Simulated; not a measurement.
Free-standing sheet of SrBrCl (a trial structure of the 1T type), relaxed with PBE+D3(BJ):

```xyz
3
Lattice="4.4590 0.0000 0.0000 -2.2295 3.8616 0.0000 0.0000 0.0000 32.0000" Properties=species:S:1:pos:R:3 pbc="T T F"
Sr    0.0000    0.0000   16.0864
Cl    0.0000    2.5744   17.4603
Br    2.2295    1.2872   14.4533
```

These are results of an electronic-structure code, DFT PBE+D3(BJ), scalar-relativistic, plane waves, PAW, not measurements. Plane waves to 420 eV, a k mesh through Γ of 6×6×1 on the computed 3-atom cell and Gaussian smearing (0.02 eV); no spin polarisation. The sheet is isolated along c (Coulomb cut-off).

```json
{
 "Band gap on the sampled k points": "5.37 eV",
 "Least direct gap": "5.37 eV (the gap is direct)",
 "Ionisation potential from the Kohn-Sham band edge": "7.46 eV (top face), 7.85 eV (bottom face)",
 "Electron affinity from the Kohn-Sham band edge": "2.09 eV (top face), 2.48 eV (bottom face)"
}
```

**Question.** What does PBE+D3(BJ) with spin-orbit coupling give at the same atoms (6×6×1 mesh, 420 eV)?

**Answer.** Band gap on the sampled k points 5.22 eV; least direct gap 5.22 eV (the gap is direct); ionisation potential from the Kohn-Sham band edge 7.31 eV (top face), 7.70 eV (bottom face); electron affinity from the Kohn-Sham band edge 2.09 eV (top face), 2.47 eV (bottom face).

**Question.** What does HSE06+D3(BJ) give at the same atoms (6×6×1 mesh, 420 eV)?

**Answer.** Band gap on the sampled k points 6.56 eV; least direct gap 6.56 eV (the gap is direct); ionisation potential from the Kohn-Sham band edge 8.30 eV (top face), 8.74 eV (bottom face); electron affinity from the Kohn-Sham band edge 1.74 eV (top face), 2.18 eV (bottom face).

Wall-clock times with 3 atoms in the input: PBE+D3(BJ) cell relaxation, 28 s; PBE+D3(BJ) single point with spin-orbit coupling, 1.9 min; HSE06+D3(BJ) single point, 25 min. They ran on one thread (processor not recorded). This isn't a like-for-like benchmark. The program was a development build.
